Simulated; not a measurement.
A relaxation of cell and atoms of Ga2PN as one 4-atom ordering (R3m) on the zincblende lattice with a PAW code, at the level r2SCAN. The starting cell comes from a relaxation with PBE.

```yaml
crystal:
  lattice:
    - [1.7793879496, 1.0273301117, 5.8905819904]
    - [-1.7793879496, 1.0273301117, 5.8905819904]
    - [0.0, -2.0546602234, 5.8905819904]
  atoms:
    - { symbol: "N", position: [0.0007659965, 0.0007659965, 0.0007659965] }
    - { symbol: P, position: [0.5012862729, 0.5012862729, 0.5012862729] }
    - { symbol: Ga, position: [0.6355421708, 0.6355421708, 0.6355421708] }
    - { symbol: Ga, position: [0.1124055598, 0.1124055598, 0.1124055598] }
kpoints:
  mp_grid: { grid: [8, 8, 8] }
hamiltonian:
  xc: r2scan
scf:
  occupations: { method: fermi_dirac, width: 0.02 }
relax:
  f_tol: 0.005
  cell: {}
```

The trajectory has 6 recorded frames, each with positions in Å and forces in eV/Å. The last, and any step after a large change of cell, is solved on a basis re-selected at its cell; pressure is positive in compression.

Step 1: energy 0.0 meV/atom from step 1, largest force component 0.146 eV/Å, pressure -3.80 GPa
```xyz
4
Lattice="1.7794 1.0273 5.8906 -1.7794 1.0273 5.8906 0.0000 -2.0547 5.8906" Properties=species:S:1:pos:R:3:forces:R:3 pbc="T T T"
N     0.0000    0.0000    0.0135    0.0000    0.0000    0.1213
P     0.0000    0.0000    8.8586    0.0000    0.0000   -0.1463
Ga    0.0000    0.0000   11.2311    0.0000    0.0000   -0.0817
Ga    0.0000    0.0000    1.9864    0.0000    0.0000    0.1067
```

Step 2: energy -6.2 meV/atom from step 1, largest force component 0.067 eV/Å, pressure -1.13 GPa
```xyz
4
Lattice="1.7672 1.0203 5.8314 -1.7672 1.0203 5.8314 0.0000 -2.0406 5.8314" Properties=species:S:1:pos:R:3:forces:R:3 pbc="T T T"
N     0.0000    0.0000    0.0107    0.0000    0.0000    0.0672
P     0.0000    0.0000    8.7686    0.0000    0.0000   -0.0447
Ga    0.0000    0.0000   11.1173    0.0000    0.0000   -0.0345
Ga    0.0000    0.0000    1.9712    0.0000    0.0000    0.0123
```

Task: Estimate where the relaxation ends.

Result:
Step 3: energy -6.8 meV/atom from step 1, largest force component 0.025 eV/Å, pressure +0.08 GPa
```xyz
4
Lattice="1.7602 1.0162 5.8199 -1.7602 1.0162 5.8199 0.0000 -2.0325 5.8199" Properties=species:S:1:pos:R:3:forces:R:3 pbc="T T T"
N     0.0000    0.0000    0.0136    0.0000    0.0000   -0.0096
P     0.0000    0.0000    8.7512    0.0000    0.0000    0.0109
Ga    0.0000    0.0000   11.0920    0.0000    0.0000    0.0242
Ga    0.0000    0.0000    1.9679    0.0000    0.0000   -0.0254
```

Step 4: energy -6.8 meV/atom from step 1, largest force component 0.010 eV/Å, pressure +0.02 GPa
```xyz
4
Lattice="1.7614 1.0169 5.8146 -1.7614 1.0169 5.8146 0.0000 -2.0338 5.8146" Properties=species:S:1:pos:R:3:forces:R:3 pbc="T T T"
N     0.0000    0.0000    0.0119    0.0000    0.0000    0.0072
P     0.0000    0.0000    8.7431    0.0000    0.0000   -0.0004
Ga    0.0000    0.0000   11.0842    0.0000    0.0000   -0.0104
Ga    0.0000    0.0000    1.9655    0.0000    0.0000    0.0037
```

Step 5: energy -6.8 meV/atom from step 1, largest force component 0.002 eV/Å, pressure 0.00 GPa
```xyz
4
Lattice="1.7612 1.0168 5.8168 -1.7612 1.0168 5.8168 0.0000 -2.0337 5.8168" Properties=species:S:1:pos:R:3:forces:R:3 pbc="T T T"
N     0.0000    0.0000    0.0124    0.0000    0.0000    0.0019
P     0.0000    0.0000    8.7464    0.0000    0.0000    0.0007
Ga    0.0000    0.0000   11.0877    0.0000    0.0000   -0.0012
Ga    0.0000    0.0000    1.9663    0.0000    0.0000   -0.0015
```

Step 6: energy -6.6 meV/atom from step 1, largest force component 0.002 eV/Å, pressure -0.01 GPa
```xyz
4
Lattice="1.7612 1.0168 5.8168 -1.7612 1.0168 5.8168 0.0000 -2.0337 5.8168" Properties=species:S:1:pos:R:3:forces:R:3 pbc="T T T"
N     0.0000    0.0000    0.0124    0.0000    0.0000    0.0019
P     0.0000    0.0000    8.7464    0.0000    0.0000    0.0007
Ga    0.0000    0.0000   11.0877    0.0000    0.0000   -0.0011
Ga    0.0000    0.0000    1.9663    0.0000    0.0000   -0.0015
```

The walk took 5 steps and changed the volume by -3.3 %. The last SCF, on a fresh basis, lies 6.6 meV an atom below the first. Final cell: it is trigonal, R3m (No. 160); conventional cell a = 3.522 Å, c = 17.450 Å, 15.63 Å³ an atom. N is surrounded by 4 Ga at 1.95–2.11 Å; P is surrounded by 4 Ga at 2.25–2.34 Å; Ga is surrounded by 3 N at 2.11 Å and 1 P at 2.34 Å; Ga is surrounded by 1 N at 1.95 Å and 3 P at 2.25 Å.

Run as `dft run input.yaml --threads 2 --pin off --max-ram 2211MiB --backend cpu --events-out ev --progress --plain --runs-dir out`.

Computed, not measured; no magnetism was allowed, and whether the structure is a known phase isn't checked.

Wall time of the runs with 4 atoms in the input: PBE band structure, 4.1 s; PBE relaxation, 20 s; r2SCAN relaxation, 34 s. They ran on 2 threads (processor not recorded). Each time covers all that its run computed. The program was a development build.
